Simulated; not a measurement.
# MgCl: forces and stress of a distorted cell

System: MgCl placed on the sites of the rock-salt structure (cell doubled) (a generated, not necessarily known, phase), then sheared and rattled.

Computed with a development build, DFT, PBE, all-electron full-potential LAPW, scalar-relativistic, point nucleus. k-points 1×2×2 (shift 0.0, 0.5, 0.5 mesh steps), Fermi–Dirac smearing of 0.15 eV. The mesh is coarse, so the numbers hold for this sampling and aren't converged over the zone. In metals such a mesh can move stress, forces and moments by their own size. Spin-restricted.

```xyz
4
Lattice="-5.9963 0.0955 5.8775 0.0268 3.0028 3.0133 -3.0255 2.9556 0.0204" Properties=species:S:1:pos:R:3 pbc="T T T"
Cl   -4.5778    5.4462    4.7898
Mg   -8.0307    8.5201    7.4560
Cl   -7.8771    5.8061    7.5741
Mg  -11.1692    8.3855   10.3699
```

Q: Give the forces on the atoms and the pressure.

A: 
Forces in eV/Å:
```
Cl1  -0.444  0.113  0.056
Mg2  -0.180 -0.225  0.133
Cl3   0.131  0.031 -0.019
Mg4   0.494  0.082 -0.170
```

Stress (GPa; xx, yy, zz, yz, xz, xy; compression positive): 1.53, 3.65, 0.11, 0.32, -0.07, 0.24.

```
All-electron E − TS, for this scheme : -36021.274 eV
Pressure                             : 1.76 GPa
Largest force                        : 0.528 eV/Å
```
